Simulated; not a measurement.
The calculation used DFT PBE, scalar-relativistic, plane waves, PAW, and for the lanthanide a 4f-in-core norm-conserving potential. All cells share a 660 eV cutoff and Γ-centred k meshes spaced at most about 0.3 Å⁻¹ (about 0.25 or finer for metals, 2π included). No spin polarisation.

Each guess is relaxed in cell and atoms at zero pressure, on a coarse mesh first where it starts far from rest and then on a converged one. The steps can't lower the symmetry of the start, but it can rise. Energies are static (0 K, no zero-point motion).

Two unrelaxed guesses for SrPr3Hg:

A.

```yaml
crystal:
  lattice:
    - [5.17375, 0.00000, 0.00000]
    - [0.00000, 5.17375, 0.00000]
    - [0.00000, 0.00000, 5.17375]
  atoms:
    - { symbol: Sr, position: [0.50000, 0.50000, 0.50000] }
    - { symbol: Pr, position: [0.50000, 0.50000, 0.00000] }
    - { symbol: Pr, position: [0.50000, 0.00000, 0.50000] }
    - { symbol: Pr, position: [0.00000, 0.50000, 0.50000] }
    - { symbol: Hg, position: [0.00000, 0.00000, 0.00000] }
```

B.

```yaml
crystal:
  lattice:
    - [5.56443, 0.00000, 0.00000]
    - [-2.78222, 4.81894, 0.00000]
    - [0.00000, 0.00000, 5.77247]
  atoms:
    - { symbol: Sr, position: [0.00000, 0.00000, 0.50000] }
    - { symbol: Pr, position: [0.50000, 0.00000, 0.00000] }
    - { symbol: Pr, position: [0.00000, 0.50000, 0.00000] }
    - { symbol: Pr, position: [0.50000, 0.50000, 0.00000] }
    - { symbol: Hg, position: [0.00000, 0.00000, 0.00000] }
```

Question: Where do they end, and which end is lower?

Answer: B ends lower, by 0.69 eV/atom. A: Pm-3m at 27.7 Å³/atom → Pm-3m (antiperovskite type) at 41.5 Å³/atom; B: P6/mmm at 31.0 Å³/atom → P6/mmm at 47.0 Å³/atom. Counting all near atoms (those within 1.25 times the shortest distance at each site; a plus sign parts nearer from farther groups), the end of A has Sr 6, Pr 2, Hg 12+8 and the end of B has Sr 2, Pr 6, Hg 8. End of A. Conventional cell: a = 5.920 Å. Sr has 6 Pr at 2.96 Å; Pr has 2 Sr at 2.96 Å, 4 Hg at 4.19 Å and 8 Pr at 4.19 Å; Hg has 12 Pr at 4.19 Å. End of B. Conventional cell: a = 6.674 Å, c = 6.098 Å. Sr has 2 Hg at 3.05 Å; around Pr lie 2 Hg at 3.34 Å and 4 Pr at 3.34 Å; around Hg lie 2 Sr at 3.05 Å and 6 Pr at 3.34 Å.

Ends held by symmetry can be saddle points. Neither end is the lowest form computed: that has the antiperovskite type, space group Pm-3m (No. 221) and lies 147 meV/atom below the better end. Even the lowest of the cells shown lies +0.27 eV/atom against the elements. Spin–orbit coupling, which can matter for Hg, is left out. Some types were kept out of the candidates beforehand, so the set may lack a known form.

The lanthanide is trivalent by construction, without f bands, f moments or other valences. The reference runs of the other elements, and any phases without the lanthanide, used 420 eV, which shifts energies against them by under 10 meV/atom. The lanthanide's reference is the lowest of its hcp, dhcp and fcc cells.
